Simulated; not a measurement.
# Is this Na₂Os structure a true minimum?

Method: DFT PBE, scalar-relativistic, plane waves, PAW. Settings: cutoff 420 eV, Γ-centred mesh 18×18×4 on the computed 6-atom cell, Gaussian smearing of 0.10 eV; no spin polarisation.

The cell below (6 atoms, P6_3/mmc (No. 194)) is relaxed within its symmetry. It is a trial structure, and others of Na₂Os can lie lower.

```
CELL_PARAMETERS angstrom
2.78259 0.00000 0.00000
-1.39129 2.40979 0.00000
0.00000 0.00000 16.87484
ATOMIC_POSITIONS crystal
Na 0.33333 0.66667 0.59689
Na 0.66667 0.33333 0.09689
Na 0.33333 0.66667 0.90311
Na 0.66667 0.33333 0.40311
Os 0.33333 0.66667 0.25000
Os 0.66667 0.33333 0.75000
```

For the test it was strained at random by about 1.5 %, the atoms were moved at random (σ = 0.05 Å), and all was relaxed without symmetry on a coarse k mesh with 0.1 eV smearing.

For metals, differences of a few meV/atom aren't resolved. Spin–orbit coupling is left out.

Is the structure stable against such a distortion?

It returns to P6_3/mmc (No. 194), within 1 meV/atom of the start's energy. No instability shows in this cell, though one random start can't exclude a very soft mode.

Cost: 3 runs of about 4.4 core-minutes in all, on Intel Xeon 6975P-C (Granite Rapids) (shared hosts).